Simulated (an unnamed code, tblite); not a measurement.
## A script for Cd$_{2}$TeSe (GFN1-xTB)

These are simulated results from tblite 0.8.0, not measurements. The cell was built from a prototype and was relaxed with r2SCAN in plane waves (unnamed code). It may be hypothetical. All runs are without spin polarisation.

It is tetragonal, P-4m2 (No. 115); a = 4.496 Å, c = 6.323 Å in the conventional setting, 31.95 Å³ an atom. Se is surrounded by 4 Cd at 2.68 Å; Cd is surrounded by 2 Se at 2.68 Å and 2 Te at 2.81 Å; Te is surrounded by 4 Cd at 2.81 Å.

tblite solves periodic systems at the zone centre alone, so the script builds a cluster of 2×2×2 conventional cells (32 atoms), which folds in a coarse mesh of k points.

Input script:

```python
import json
from ase import Atoms
from ase.build import make_supercell
from ase.units import Bohr, GPa, Hartree
from tblite.interface import Calculator

atoms = Atoms(['Se', 'Cd', 'Te', 'Cd'],
              cell=[[4.496087, -0.0, 0.0], [-0.0, 4.496087, 0.0], [0.0, 0.0, 6.322855]],
              scaled_positions=[[-0.0, -0.0, 0.0], [0.0, 0.5, 0.767827], [0.5, 0.5, 0.5], [0.5, 0.0, 0.232173]],
              pbc=True)
cluster = make_supercell(atoms, [[2, 0, 0], [0, 2, 0], [0, 0, 2]])
calc = Calculator('GFN1-xTB', cluster.numbers, cluster.positions / Bohr, lattice=cluster.cell[:] / Bohr, periodic=cluster.pbc)
calc.set('temperature', 0.02 / Hartree)
calc.set('max-iter', 150)
res = calc.singlepoint()
levels = res.get('orbital-energies') * Hartree
nv = round(res.get('orbital-occupations').sum() / 2)
cells = len(cluster) // len(atoms)
out = {'energy_per_cell': res.get('energy') * Hartree / cells, 'homo': levels[nv - 1], 'lumo': levels[nv],
       'stress': (-res.get('virial') * Hartree / cluster.get_volume() / GPa).tolist(), 'charges': res.get('charges')[:len(atoms)].tolist(), 'electrons': 2 * nv / cells}
json.dump(out, open('results.json', 'w'))
for key, value in out.items():
    print(key, value)
```

Command: `python run.py`.

Output:

```
------------------------------------------------------------
  cycle        total energy    energy error   density error
------------------------------------------------------------
      1     -71.47749488343  -7.1315752E+01   4.8004565E-01
      2     -70.94379189368   5.3370299E-01   3.0367695E-01
      3     -70.98172092263  -3.7929029E-02   3.1049579E-01
      4     -72.01345292336  -1.0317320E+00   3.6514573E-02
      5     -72.03181998380  -1.8367060E-02   2.9017198E-03
      6     -72.03182824626  -8.2624586E-06   2.1363129E-03
      7     -72.03182525100   2.9952600E-06   1.0158929E-03
      8     -72.03184053493  -1.5283930E-05   7.3831103E-05
      9     -72.03184056997  -3.5037871E-08   4.3525705E-05
     10     -72.03184058799  -1.8018085E-08   1.9996677E-06
------------------------------------------------------------

energy_per_cell -245.01077753568225
homo -9.452707281378869
lumo -9.452707206987956
stress [[3.7936430384735007, 4.788841885623868e-07, 7.688182595732037e-07], [4.788841885124682e-07, 3.7936356555824626, -1.2405099631014044e-07], [7.688182595606774e-07, -1.240509963439495e-07, 3.333449039630469]]
charges [-0.15737619225402327, 0.12338138424821898, -0.08938272987338339, 0.12339315613800805]
electrons 16.0
```

The cycle table is in hartree for the whole cluster, and the lines after it are in eV (the energy for one cell). The printed stress is in GPa and positive in compression, and the pressure is its mean diagonal.

GFN1-xTB gives no gap at the points read. On the same cell, plane-wave PBE (unnamed code, 6×6×4 k points and the special points) gives a gap of 0.46 eV and r2SCAN a gap of 0.92 eV; on shared hosts these took about 19 and 45 core-seconds on the 4-atom cell. Spin-orbit coupling, left out in all these runs, can cut or reorder the gap by tenths of an eV, up to about 1 eV with Pb or Bi.

The same script was run on cells scaled at fixed shape and fractional coordinates:

```
volume (Å³/atom)  energy (meV/atom)  pressure (GPa, positive in compression)  gap (eV)
           28.12              182.3                                    12.60      0.00
           30.04               64.7                                     7.38      0.00
           31.95                0.0                                     3.64      0.00
           33.87              -26.3                                     0.90      0.00
           35.79              -24.2                                    -1.14      0.00
```

A Birch-Murnaghan fit puts the minimum at 34.65 Å³/atom, 8.4 % above the given cell, with a bulk modulus of 37.4 GPa at fixed shape.

xTB was fitted mostly to molecules, and a small cluster samples few k points, so gaps, pressures and kinks along a curve can be far from a solid's.

No spin-orbit coupling is included; it can move band edges with weight on the heavy atoms by tenths of an eV.
